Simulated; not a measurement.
The calculation used an electronic-structure code, DFT PBE, scalar-relativistic, plane waves, PAW. Cutoff 420 eV, Γ-centred meshes of about 0.25 Å⁻¹ or finer for metals and 0.3 Å⁻¹ for insulators (2π included), Gaussian smearing. No spin polarisation.

These are static total energies at zero pressure.

Two forms of NbWS₅ were relaxed alike.

A.

```
CELL_PARAMETERS angstrom
3.27978 0.00000 0.00000
0.00000 17.64277 0.00000
0.00000 0.00000 5.32129
ATOMIC_POSITIONS crystal
Nb 0.50000 0.92287 0.23408
Nb 0.00000 0.07713 0.73408
W 0.50000 0.50001 0.52133
W 0.00000 0.49999 0.02133
S 0.50000 0.41075 0.18372
S 0.50000 0.58924 0.18369
S 0.00000 0.41076 0.68369
S 0.00000 0.58925 0.68372
S 0.00000 0.83089 0.03986
S 0.00000 0.83093 0.42836
S 0.00000 0.03068 0.23440
S 0.50000 0.16907 0.92836
S 0.50000 0.16911 0.53986
S 0.50000 0.96932 0.73440
```

B.

```
CELL_PARAMETERS angstrom
6.83733 0.00000 0.00000
0.00000 4.56795 0.00000
-0.35593 0.00000 14.16090
ATOMIC_POSITIONS crystal
Nb 0.07130 0.75000 0.08139
Nb 0.92870 0.25000 0.91861
W 0.09707 0.75000 0.39685
W 0.90293 0.25000 0.60315
S 0.95607 0.75000 0.25535
S 0.40577 0.75000 0.38613
S 0.38109 0.75000 0.10715
S 0.94103 0.25000 0.09169
S 0.02378 0.25000 0.44071
S 0.04393 0.25000 0.74465
S 0.61891 0.25000 0.89285
S 0.59423 0.25000 0.61387
S 0.05897 0.75000 0.90831
S 0.97622 0.75000 0.55929
```

Task: Which form is favoured at zero pressure, and by what margin per atom?

Result: A is lower, by 276 meV/atom. A has space group Pmn2_1 (No. 31), 22.0 Å³/atom and no gap on its mesh; B has space group P2_1/m (No. 11), 31.6 Å³/atom and no gap. Counting S atoms around Nb and W (those within 1.25 times the shortest such distance or 1.15 times the sum of covalent radii; a plus sign parts nearer from farther groups), A has Nb 6+2, W 6 and B has Nb 1+4, W 2+3. A holds S–S pairs (shortest 2.07 Å); in B the shortest S–S distance is 2.86 Å. Both come from trial cells of a structure search.

No dispersion correction is applied, so the spacing and binding between layers, chains or molecules are poorly described (Pmn2_1, P2_1/m), and this can change margins and order among such cells. These runs have no spin–orbit coupling, which can matter for W. With atoms moved at random, A came back. B had no clear such test and can be a saddle point.

Timing: of two of the runs behind this (PBE cell relaxation; inputs of 14 atoms), the shorter needed 3 min of wall time and the longer 11 min, on one thread of Intel Xeon 6975P-C (Granite Rapids). Launch command: `dft run input.yaml --threads 1 --pin off --max-ram 2560MiB --backend cpu --events-out ev --progress --plain --runs-dir out`. The hosts were shared, and the program was a development build.
